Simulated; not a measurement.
# 56-atom supercell of spinel ZnGa2O4, part 3 of 3

PAW.

### Step 4. r²SCAN on the same atoms

Contents of in.yaml:

```yaml
crystal:
  lattice:
    - [8.340016, 0.000000, 0.000000]
    - [0.000000, 8.340016, 0.000000]
    - [0.000000, 0.000000, 8.340016]
  atoms:
    - { symbol: Zn, position: [0.875000, 0.375000, 0.375000] }
    - { symbol: Zn, position: [0.375000, 0.875000, 0.375000] }
    - { symbol: Zn, position: [0.375000, 0.375000, 0.875000] }
    - { symbol: Zn, position: [0.125000, 0.125000, 0.125000] }
    - { symbol: Zn, position: [0.875000, 0.875000, 0.875000] }
    - { symbol: Zn, position: [0.625000, 0.625000, 0.125000] }
    - { symbol: Zn, position: [0.625000, 0.125000, 0.625000] }
    - { symbol: Zn, position: [0.125000, 0.625000, 0.625000] }
    - { symbol: Ga, position: [0.500000, 0.000000, 0.000000] }
    - { symbol: Ga, position: [0.750000, 0.250000, 0.000000] }
    - { symbol: Ga, position: [0.750000, 0.000000, 0.250000] }
    - { symbol: Ga, position: [0.000000, 0.500000, 0.000000] }
    - { symbol: Ga, position: [0.250000, 0.750000, 0.000000] }
    - { symbol: Ga, position: [0.000000, 0.000000, 0.500000] }
    - { symbol: Ga, position: [0.500000, 0.500000, 0.500000] }
    - { symbol: Ga, position: [0.250000, 0.250000, 0.500000] }
    - { symbol: Ga, position: [0.250000, 0.500000, 0.250000] }
    - { symbol: Ga, position: [0.500000, 0.250000, 0.250000] }
    - { symbol: Ga, position: [0.750000, 0.750000, 0.500000] }
    - { symbol: Ga, position: [0.250000, 0.000000, 0.750000] }
    - { symbol: Ga, position: [0.750000, 0.500000, 0.750000] }
    - { symbol: Ga, position: [0.000000, 0.750000, 0.250000] }
    - { symbol: Ga, position: [0.000000, 0.250000, 0.750000] }
    - { symbol: Ga, position: [0.500000, 0.750000, 0.750000] }
    - { symbol: O, position: [0.511312, 0.011312, 0.238688] }
    - { symbol: O, position: [0.738688, 0.238688, 0.238688] }
    - { symbol: O, position: [0.511312, 0.238688, 0.011312] }
    - { symbol: O, position: [0.738688, 0.011312, 0.011312] }
    - { symbol: O, position: [0.011312, 0.511312, 0.238688] }
    - { symbol: O, position: [0.238688, 0.738688, 0.238688] }
    - { symbol: O, position: [0.011312, 0.738688, 0.011312] }
    - { symbol: O, position: [0.238688, 0.511312, 0.011312] }
    - { symbol: O, position: [0.011312, 0.011312, 0.738688] }
    - { symbol: O, position: [0.238688, 0.238688, 0.738688] }
    - { symbol: O, position: [0.011312, 0.238688, 0.511312] }
    - { symbol: O, position: [0.238688, 0.011312, 0.511312] }
    - { symbol: O, position: [0.261312, 0.261312, 0.261312] }
    - { symbol: O, position: [0.488688, 0.488688, 0.261312] }
    - { symbol: O, position: [0.488688, 0.261312, 0.488688] }
    - { symbol: O, position: [0.261312, 0.488688, 0.488688] }
    - { symbol: O, position: [0.511312, 0.511312, 0.738688] }
    - { symbol: O, position: [0.738688, 0.738688, 0.738688] }
    - { symbol: O, position: [0.511312, 0.738688, 0.511312] }
    - { symbol: O, position: [0.738688, 0.511312, 0.511312] }
    - { symbol: O, position: [0.761312, 0.761312, 0.261312] }
    - { symbol: O, position: [0.988688, 0.988688, 0.261312] }
    - { symbol: O, position: [0.988688, 0.761312, 0.488688] }
    - { symbol: O, position: [0.761312, 0.988688, 0.488688] }
    - { symbol: O, position: [0.761312, 0.261312, 0.761312] }
    - { symbol: O, position: [0.988688, 0.488688, 0.761312] }
    - { symbol: O, position: [0.988688, 0.261312, 0.988688] }
    - { symbol: O, position: [0.761312, 0.488688, 0.988688] }
    - { symbol: O, position: [0.261312, 0.761312, 0.761312] }
    - { symbol: O, position: [0.488688, 0.988688, 0.761312] }
    - { symbol: O, position: [0.488688, 0.761312, 0.988688] }
    - { symbol: O, position: [0.261312, 0.988688, 0.988688] }
kpoints:
  mp_grid: { grid: [1, 1, 1] }
hamiltonian:
  xc: r2scan
scf:
  occupations: { method: fermi_dirac, width: 0.01 }
output:
  forces: true
  eigenvalues: true
  populations: true
  eigenstates: { kpoints: [[0, 0, 0]], e_range: [-6.0, 6.0], localisation: true }
  write_density: true
  write_potential: true
  elf: true
  volumetric_format: npy
```

Launch:

```
> dft run in.yaml --threads 8 --pin off --max-ram 15200MiB --runs-dir r --events-out ev --progress --plain
```

The log of the run:

```text
Pseudopotentials: kind: paw
Functional definition: r2SCAN
  parameter k0 = 0.174
  parameter k1 = 0.065
  parameter a1 = 4.9479
  exchange = r2scan_x(k0 = k0, k1 = k1, a1 = a1)
  correlation = r2scan_c
Crystal: 56 atoms, lattice volume = 580.097 Å³
Basis set: ecut = 500 eV, 14771 PW (Γ), exchange–correlation on 256×256×256 points (64 copies of the dense FFT grid, shifted against one another)
Bands: 304, of which v1, the nominal top of the filled ones, is band 248 counted from 1 (247 counted from 0)
Symmetry: 192 space group operations
Space group: Fd-3m (ITA 227), of the structure as read, at distance tolerance 8.3e-5 Å
k-points: 1
Non-local potential: Zn, projectors of the file, l = 0: 2, l = 1: 2, l = 2: 3, l = 3: 1
Non-local potential: Ga, projectors of the file, l = 0: 2, l = 1: 2, l = 2: 3, l = 3: 1
Non-local potential: O, projectors of the file, l = 0: 2, l = 1: 2, l = 2: 1
PAW form: soft (Blöchl's): semilocal exchange-correlation on the pseudo side does not see the compensation charge
PAW frozen core: Zn, regenerated for the run's functional (the file was generated under x = pbe(κ = 0.804, μ = 0.2195149727645171), c = pbe(β = 0.06672455060314922))
PAW frozen core: Ga, regenerated for the run's functional (the file was generated under x = pbe(κ = 0.804, μ = 0.2195149727645171), c = pbe(β = 0.06672455060314922))
PAW frozen core: O, regenerated for the run's functional (the file was generated under x = pbe(κ = 0.804, μ = 0.2195149727645171), c = pbe(β = 0.06672455060314922))
PAW one-centre angular grid: Zn, 590 points (default); XC on 261 of its mesh's 2673 points in the sphere
PAW one-centre angular grid: Ga, 590 points (default); XC on 160 Gauss nodes
PAW one-centre angular grid: O, 302 points (default); XC on 160 Gauss nodes
Initial density: superposition of atomic densities (neutral atoms: chi_scale 0, normalization atom), corrected by the library's trained network
Initial wavefunctions: pseudopotential atomic-orbital guess
Functional: x = r2scan, c = r2scan; τ floored in thin density (d = 2e-4 eV/Å³)
SCF iter   1: F=—  HF=-105472.308483 eV  |F-HF|=—  |Δ(HF+E_count)|=         —  Δρ=1.67e-2  dr2=7.49e-1  dr2_τ=1.98e0  ethr=1.77e-3  ⟨swp⟩=6.0  Hψ=1160  notcnv=0  defer=6
preconditioner: auto → Resta (q_TF=auto, 2.658 Å⁻¹)  ε∞=4.7  [insulator: Δε(μ)=3.412 eV  Ē_g=17.833 eV  σ=0.010 eV  W_gap=1.00  n_scr=178 (ndim 8)  ℏωp=34.3 eV  f_vac=0.024  D(μ)=0.00/eV (n_scr^D=0)  ε∞_Penn≈4.7]
SCF iter   2: F=—  HF=-105473.304309 eV  |F-HF|=—  |Δ(HF+E_count)|=   9.96e-1  Δρ=6.88e-3  dr2=1.62e-1  dr2_τ=7.01e-3  ethr=1.51e-4  ⟨swp⟩=3.0  Hψ=611  notcnv=0  defer=49
SCF iter   3: F=—  HF=-105473.290527 eV  |F-HF|=—  |Δ(HF+E_count)|=   1.38e-2  Δρ=4.56e-3  dr2=4.93e-2  dr2_τ=3.40e-3  ethr=3.27e-5  ⟨swp⟩=2.0  Hψ=398  notcnv=0  defer=49
SCF iter   4: F=—  HF=-105473.287651 eV  |F-HF|=—  |Δ(HF+E_count)|=   2.88e-3  Δρ=6.66e-4  dr2=1.25e-3  dr2_τ=3.24e-4  ethr=9.94e-6  ⟨swp⟩=2.0  Hψ=379  notcnv=0  defer=49
SCF iter   5: F=—  HF=-105473.287624 eV  |F-HF|=—  |Δ(HF+E_count)|=   2.70e-5  Δρ=2.15e-4  dr2=1.46e-4  dr2_τ=2.06e-5  ethr=2.52e-7  ⟨swp⟩=3.0  Hψ=585  notcnv=0  defer=46
SCF iter   6: F=—  HF=-105473.287665 eV  |F-HF|=—  |Δ(HF+E_count)|=   4.10e-5  Δρ=1.27e-4  dr2=4.12e-5  dr2_τ=5.80e-6  ethr=2.95e-8  ⟨swp⟩=2.0  Hψ=499  notcnv=0  defer=46
SCF iter   7: F=—  HF=-105473.288745 eV  |F-HF|=—  |Δ(HF+E_count)|=   1.08e-3  Δρ=2.29e-5  dr2=2.47e-6  dr2_τ=1.45e-7  ethr=8.31e-9  ⟨swp⟩=2.0  Hψ=365  notcnv=0  defer=46
SCF iter   8: F=-105473.288746 eV  HF=-105473.288746 eV  |F-HF|=7.23e-8  |Δ(HF+E_count)|=   9.96e-7  Δρ=4.68e-6  dr2=6.63e-8  dr2_τ=7.78e-9  ethr=2.02e-11  ⟨swp⟩=15.0  Hψ=2505  notcnv=0
SCF 1 converged in 8 iterations: F = -105473.288746 eV  dr2 = 6.63e-8
NSCF: frozen V_eff on 1 k-points
SCF converged after 8 iterations
Free energy (F): -105473.288746 eV
Harris-Foulkes:  -105473.288746 eV  (|F-HF|=7.23e-8)
Internal energy: -105473.288746 eV  (E = F + TS)
E sigma→0 (E₀):  -105473.288746 eV
Fermi energy:    9.363013 eV
--- Per-component energies (eV) ---
  E_band       = -107.815266
  E_kinetic    = 8563.681533
  E_local      = -51795.292438  (includes V_loc(G=0)·N_el)
  E_nonlocal   = 13504.284461
  E_hartree    = 22853.358652
  E_xc         = -4309.038732
  E_vxc        = -4717.212191  (∫ρ·V_xc dr)
  E_paw        = -52209.227923  (= ΣΔE_a)
  E_vpaw       = -11651.595832  (= ΣTr[D̂ρ^β])
  E_aug_tail   = 0.031273  (compensation charges beyond the density's cutoff)
  E_vtau       = 281.553209  (kinetic-family band-sum trace: ∫τ·v_τ [+ j·A + Jᵃ·Aᵃ] dr)
  E_ewald      = -42068.153394
  E_core_change = -12.932177  (= ΣΔE_core)
  E_smearing   = -0.000000  (= −TS)
  E_closure    = 0.000000  (closes the sum)
  Σ components = -105473.288746   (vs F -105473.288746, Δ=0.00e0)
--- Forces (eV/Å), atoms counted from 1 ---
  atom   1  Zn     0.00000000    -0.00000000    -0.00000000
  atom   2  Zn     0.00000000    -0.00000000     0.00000000
  atom   3  Zn     0.00000000     0.00000000    -0.00000000
  atom   4  Zn     0.00000000     0.00000000    -0.00000000
  atom   5  Zn     0.00000000    -0.00000000    -0.00000000
  atom   6  Zn    -0.00000000    -0.00000000    -0.00000000
  atom   7  Zn    -0.00000000     0.00000000    -0.00000000
  atom   8  Zn     0.00000000     0.00000000    -0.00000000
  atom   9  Ga    -0.00000000     0.00000000    -0.00000000
  atom  10  Ga    -0.00000000     0.00000000     0.00000000
  atom  11  Ga    -0.00000000    -0.00000000     0.00000000
  atom  12  Ga    -0.00000000     0.00000000     0.00000000
  atom  13  Ga    -0.00000000     0.00000000    -0.00000000
  atom  14  Ga    -0.00000000     0.00000000     0.00000000
  atom  15  Ga    -0.00000000     0.00000000     0.00000000
  atom  16  Ga    -0.00000000    -0.00000000     0.00000000
  atom  17  Ga     0.00000000    -0.00000000     0.00000000
  atom  18  Ga    -0.00000000    -0.00000000    -0.00000000
  atom  19  Ga    -0.00000000     0.00000000     0.00000000
  atom  20  Ga    -0.00000000    -0.00000000     0.00000000
  atom  21  Ga     0.00000000    -0.00000000     0.00000000
  atom  22  Ga    -0.00000000    -0.00000000    -0.00000000
  atom  23  Ga    -0.00000000    -0.00000000    -0.00000000
  atom  24  Ga    -0.00000000    -0.00000000    -0.00000000
  atom  25  O      0.10945980     0.10945980    -0.10945980
  atom  26  O     -0.10945980    -0.10945980    -0.10945980
  atom  27  O      0.10945980    -0.10945980     0.10945980
  atom  28  O     -0.10945980     0.10945980     0.10945980
  atom  29  O      0.10945980     0.10945980    -0.10945980
  atom  30  O     -0.10945980    -0.10945980    -0.10945980
  atom  31  O      0.10945980    -0.10945980     0.10945980
  atom  32  O     -0.10945980     0.10945980     0.10945980
  atom  33  O      0.10945980     0.10945980    -0.10945980
  atom  34  O     -0.10945980    -0.10945980    -0.10945980
  atom  35  O      0.10945980    -0.10945980     0.10945980
  atom  36  O     -0.10945980     0.10945980     0.10945980
  atom  37  O      0.10945980     0.10945980     0.10945980
  atom  38  O     -0.10945980    -0.10945980     0.10945980
  atom  39  O     -0.10945980     0.10945980    -0.10945980
  atom  40  O      0.10945980    -0.10945980    -0.10945980
  atom  41  O      0.10945980     0.10945980    -0.10945980
  atom  42  O     -0.10945980    -0.10945980    -0.10945980
  atom  43  O      0.10945980    -0.10945980     0.10945980
  atom  44  O     -0.10945980     0.10945980     0.10945980
  atom  45  O      0.10945980     0.10945980     0.10945980
  atom  46  O     -0.10945980    -0.10945980     0.10945980
  atom  47  O     -0.10945980     0.10945980    -0.10945980
  atom  48  O      0.10945980    -0.10945980    -0.10945980
  atom  49  O      0.10945980     0.10945980     0.10945980
  atom  50  O     -0.10945980    -0.10945980     0.10945980
  atom  51  O     -0.10945980     0.10945980    -0.10945980
  atom  52  O      0.10945980    -0.10945980    -0.10945980
  atom  53  O      0.10945980     0.10945980     0.10945980
  atom  54  O     -0.10945980    -0.10945980     0.10945980
  atom  55  O     -0.10945980     0.10945980    -0.10945980
  atom  56  O      0.10945980    -0.10945980    -0.10945980
  max |Σ_I F_I| component: 3.75e-16 eV/Å
--- Band table (eV) ---
  k-point 0: bands = ["-11.8078", "-11.0801", "-11.0801", "-11.0801", "-11.0801", "-11.0801", "-11.0801", "-10.3903", "-10.2124", "-10.2124", "-10.2124", "-10.2124", "-10.2124", "-10.2124", "-10.2098", "-10.2098", "-10.2098", "-10.2098", "-10.2098", "-10.2098", "-10.2055", "-10.2055", "-10.2055", "-10.0308", "-10.0308", "-10.0308", "-10.0308", "-10.0308", "-10.0308", "-10.0066", "-10.0066", "-10.0066", "-5.1646", "-5.1456", "-5.1456", "-5.0143", "-5.0143", "-5.0143", "-5.0143", "-5.0143", "-5.0143", "-4.9973", "-4.9973", "-4.9973", "-4.9973", "-4.9973", "-4.9973", "-4.9839", "-4.9839", "-4.9839", "-4.9526", "-4.9526", "-4.9526", "-4.9331", "-4.9331", "-4.9331", "-4.9331", "-4.9331", "-4.9331", "-4.8676", "-4.8676", "-4.8676", "-4.8676", "-4.8676", "-4.8676", "-4.8632", "-4.8632", "-4.8632", "-4.8632", "-4.8632", "-4.8632", "-4.8409", "-4.8409", "-4.8238", "-4.8238", "-4.8238", "-4.8238", "-4.8238", "-4.8238", "-4.7850", "-4.7850", "-4.7850", "-4.7850", "-4.7850", "-4.7850", "-4.7665", "-4.7665", "-4.7665", "-4.6739", "-4.6739", "-4.6739", "-4.6739", "-4.6739", "-4.6739", "-4.6728", "-4.6728", "-4.6728", "-4.6609", "-4.6609", "-4.6609", "-4.6609", "-4.6609", "-4.6609", "-4.3393", "-4.3393", "-4.3393", "-4.3393", "-4.3393", "-4.3393", "-4.1580", "-4.1580", "-4.1580", "1.6773", "1.7277", "1.7277", "1.7277", "2.0365", "2.0743", "2.0743", "2.0743", "2.0743", "2.0743", "2.0743", "2.1636", "2.1636", "2.1636", "2.1636", "2.1636", "2.1636", "2.3454", "2.3454", "3.0008", "3.0008", "3.0008", "3.0008", "3.0008", "3.0008", "3.4217", "3.4217", "3.4217", "3.4217", "3.4217", "3.4217", "3.4266", "3.4266", "3.4266", "3.4370", "3.4370", "3.4370", "3.4370", "3.4370", "3.4370", "3.5793", "3.5793", "3.5793", "3.8474", "3.8474", "3.8474", "3.8474", "3.8474", "3.8474", "3.9467", "3.9467", "4.0843", "4.0843", "4.0843", "4.0843", "4.0843", "4.0843", "4.3047", "4.3047", "4.3047", "4.3047", "4.3047", "4.3047", "4.6568", "4.6568", "4.7359", "4.7359", "4.7359", "4.7359", "4.7359", "4.7359", "5.3620", "5.3620", "5.3620", "5.3620", "5.3620", "5.3620", "5.3839", "5.3839", "5.3839", "5.3839", "5.3839", "5.3839", "5.4971", "5.4971", "5.4971", "5.7177", "5.7177", "5.7177", "5.7177", "5.7177", "5.7177", "5.7733", "5.7733", "5.7733", "5.9095", "5.9095", "5.9095", "5.9095", "5.9095", "5.9095", "6.3833", "6.3833", "6.3833", "6.3833", "6.3833", "6.3833", "7.0961", "7.0961", "7.0961", "7.0961", "7.0961", "7.0961", "7.5160", "7.5160", "7.5185", "7.5185", "7.5185", "7.5681", "7.5681", "7.5681", "7.5681", "7.5681", "7.5681", "7.6009", "7.6009", "7.6009", "7.6009", "7.6009", "7.6009", "7.6114", "7.6114", "7.6114", "7.6742", "7.6742", "7.6742", "11.0408", "14.6186", "14.6186", "14.6186", "14.6341", "14.6341", "14.6341", "14.6341", "14.6341", "14.6341", "15.1938", "16.1498", "16.1498", "16.1498", "16.4278", "16.4278", "16.4278", "16.4278", "16.4278", "16.4278", "16.5980", "16.5980", "16.5980", "16.5980", "16.5980", "16.5980", "17.1603", "17.2684", "17.2684", "17.2684", "17.2684", "17.2684", "17.2684", "19.2043", "19.2043", "19.2043", "19.2952", "19.2952", "19.2952", "19.2952", "19.2952", "19.2952", "19.7125", "19.7125", "19.7125", "19.7125", "19.7125", "19.7125", "20.2656", "20.2656", "20.2656", "20.2656", "20.2656", "20.2656", "20.8339", "20.8339"]
--- Löwdin populations: 56 sites ---
  site symbol       q [e]
     0     Zn     10.4639
     1     Zn     10.4639
     2     Zn     10.4639
     3     Zn     10.4639
     4     Zn     10.4639
     5     Zn     10.4639
     6     Zn     10.4639
     7     Zn     10.4639
     8     Ga     11.9688
     9     Ga     11.9688
    10     Ga     11.9688
    11     Ga     11.9688
    12     Ga     11.9688
    13     Ga     11.9688
    14     Ga     11.9688
    15     Ga     11.9688
    16     Ga     11.9688
    17     Ga     11.9688
    18     Ga     11.9688
    19     Ga     11.9688
    20     Ga     11.9688
    21     Ga     11.9688
    22     Ga     11.9688
    23     Ga     11.9688
    24      O      6.8291
    25      O      6.8291
    26      O      6.8291
    27      O      6.8291
    28      O      6.8291
    29      O      6.8291
    30      O      6.8291
    31      O      6.8291
    32      O      6.8291
    33      O      6.8291
    34      O      6.8291
    35      O      6.8291
    36      O      6.8291
    37      O      6.8291
    38      O      6.8291
    39      O      6.8291
    40      O      6.8291
    41      O      6.8291
    42      O      6.8291
    43      O      6.8291
    44      O      6.8291
    45      O      6.8291
    46      O      6.8291
    47      O      6.8291
    48      O      6.8291
    49      O      6.8291
    50      O      6.8291
    51      O      6.8291
    52      O      6.8291
    53      O      6.8291
    54      O      6.8291
    55      O      6.8291
  spilling = 0.004550 (of n_electrons = 496.000000)
```

It took 6.1 s on 8 threads of Intel Xeon 6975P-C, shared host; peak memory 2.3 GiB.

Spacing of the frontier levels at the Γ point alone: 3.37 eV (7.674 to 11.041 eV).

The states next to the gap (eigenstates.tsv), from the top filled level:

| level (eV) | spin | filling | atoms sharing it | main element | its share | largest atom |
| --- | --- | --- | --- | --- | --- | --- |
| -0.07 | both | 2.00 | 26.1 | O | 0.88 | – |
| -0.06 | both | 2.00 | 30.5 | O | 0.75 | – |
| -0.06 | both | 2.00 | 32.1 | O | 0.75 | – |
| -0.06 | both | 2.00 | 32.4 | O | 0.75 | – |
| 0.00 | both | 2.00 | 40.0 | O | 0.79 | – |
| 0.00 | both | 2.00 | 40.2 | O | 0.79 | – |
| 0.00 | both | 2.00 | 42.0 | O | 0.79 | – |
| 3.37 | both | 0.00 | 53.1 | O | 0.51 | – |

On these atoms r²SCAN leaves forces up to 0.19 eV/Å (on O32), as they were relaxed at another level of theory (and may have been on other k points).

### Step 5. Outcome

The summary covers parts 1 to 3. Changes of volume or cell count from the first structure of part 1.

```
             level                   time   k points  top filled to lowest empty (eV)  energy (eV/atom)  pressure (GPa)
PBEsol, relaxation  7.3 s (8 CPU threads)  (¼, ¼, ¼)                             3.74        -1859.0662           -0.02
             HSE06   78 s (8 CPU threads)          Γ                             4.59        -1879.6750               -
            r²SCAN  6.1 s (8 CPU threads)          Γ                             3.37        -1883.4516               -
```

```
     quantity                                                                      value
   relaxation                                           2 recorded steps, 0.00 eV gained
largest shift                                                                     0.00 Å
 relaxed cell  a = 8.340 Å, b = 8.340 Å, c = 8.340 Å, α = 90.00°, β = 90.00°, γ = 90.00°
```

**What this shows.** The atoms kept their fractional positions, and energy and volume hardly changed. At the same k points, r²SCAN gives a spacing 1.22 eV smaller than the 4.59 eV of HSE06. Rows on different k points differ by sampling as well as by level. The HSE06 single point took about 13 times as long as the r²SCAN one on the same kind of device. With one k point the spacing samples only the states that fold onto it, so it can exceed the gap over the zone.
